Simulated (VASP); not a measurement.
Runs of VASP 6.6.1 on CdBr2. Symmetry: Fm-3m, No. 225, cubic system. Conventional cell: a = 6.941 Å, b = 6.941 Å, c = 6.941 Å, α = 90.00°, β = 90.00°, γ = 90.00°. Cd (site symmetry m-3m) is surrounded by 8 Br at 3.01 Å. Around Br (site symmetry -43m) lie 4 Cd at 3.01 Å. The cell was built by a generator and needn't be a form met in nature.

```csv
level,cell,smearing,gap on the mesh (eV),pressure (GPa)
PBE,hydrostatic strain +2.5%,fermi-dirac 0.02 eV,0.14,-1.4
PBE,as given,fermi-dirac 0.02 eV,(b),1.4
r2SCAN,hydrostatic strain +2.5%,fermi-dirac 0.02 eV,0.70,(a)
r2SCAN,hydrostatic strain -3.0%,gaussian 0.01 eV,1.18,5.4
```

Alike in all rows: task single point; potentials or basis VASP PAW PBE potentials, release 64 (Cd, Br); no spin polarisation; k mesh 6 × 6 × 6; cutoff (eV) 520.

Question: Estimate the missing entries.

Answer: (a) -2.7; (b) 0.30.

Caveats: the PAW data sets were made with another functional, which shifts forces and pressure a little (some runs).

A k mesh can miss the band edges, and the runs leave out spin-orbit coupling on Br, Cd.

Wall-clock times with 3 atoms in the input: PBE single point (2 runs), 25 to 26 s each; r2SCAN single point (2 runs), 69 to 96 s each. They ran on one MPI rank of Intel Xeon Platinum 8559C (Emerald Rapids). Launch command: `mpirun -np 1 vasp_std > vasp.out`. This isn't a like-for-like benchmark. The hosts were shared with other jobs.
